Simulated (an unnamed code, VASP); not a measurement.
# Cu: VASP beside the unnamed code

File INCAR:

```
PREC     = Accurate       # precision mode
ENCUT    = 600            # plane-wave cutoff, eV
EDIFF    = 1E-7           # SCF threshold, eV
ISMEAR   = 0              # smearing method
SIGMA    = 0.1            # smearing width, eV
LREAL    = False          # projectors in reciprocal space
LASPH    = True           # aspherical terms in the spheres
NELM     = 100            # most SCF steps
ALGO     = Fast           # electronic algorithm
ISIF     = 3              # what is computed and relaxed
LWAVE    = False          # write WAVECAR
LCHARG   = False          # write CHGCAR
GGA      = PE             # functional
IBRION   = 2              # ionic algorithm
NSW      = 90             # ionic steps
EDIFFG   = -0.04          # ionic threshold
```

File KPOINTS:

```
Automatic mesh
0
Gamma
  6 6 6
```

File POSCAR:

```
Cu
1.0
    0.0000000000      2.3559392742      2.3559392742
    2.3559392742      0.0000000000      2.3559392742
    2.3559392742      2.3559392742      0.0000000000
Cu
2
Direct
    0.5000000000      0.5000000000      0.5000000000
    0.7500000000      0.7500000000      0.7500000000
```

Input for the unnamed code:

```yaml
crystal:
  lattice:
    - [0.0, 2.3559392742, 2.3559392742]
    - [2.3559392742, 0.0, 2.3559392742]
    - [2.3559392742, 2.3559392742, 0.0]
  atoms:
    - { symbol: Cu, position: [0.5, 0.5, 0.5] }
    - { symbol: Cu, position: [0.75, 0.75, 0.75] }
basis:
  ecutwfc: 420
kpoints:
  mp_grid: { grid: [6, 6, 6] }
hamiltonian:
  xc: pbe
scf:
  occupations: { method: gaussian, width: 0.1 }
  lower_state_search: "off"
output:
  forces: true
  stress: true
  eigenvalues: true
relax:
  adjacent_minimum: "off"
  f_tol: 0.04
  max_steps: 70
  cell: { stress_tol: 0.4 }
```

Alike in both runs: task relaxation of cell and atoms; functional PBE; k mesh 6 × 6 × 6; occupations gaussian, width 0.1 eV; no spin polarisation.

```csv
,VASP,unnamed code
version,VASP 6.6.1,unnamed code
potentials or method,"VASP PAW PBE potentials, release 64 (Cu)","scalar-relativistic, plane waves, PAW"
plane-wave cutoff (eV),600,420
valence electrons in the cell,22,38
```

```csv
,VASP,unnamed code,unnamed code less VASP
"gap on the k mesh at the Fermi level, each at its own relaxed structure (eV)",none,none,-
relaxed volume (Å³/atom),19.31,19.20,-0.111
relaxed cell length with the largest relative difference (Å),3.794,3.787,-0.0073
energy change over the relaxation (meV/atom),-708,-697,+11.0
```

A gap of «none» marks a metal or a gap that the smearing closes. The two sets of potentials don't hold the same shells in valence.

Caveats: the k mesh is coarse (spacing up to 0.38 Å⁻¹), so the values aren't converged; the volume moved by over 15 % (VASP).
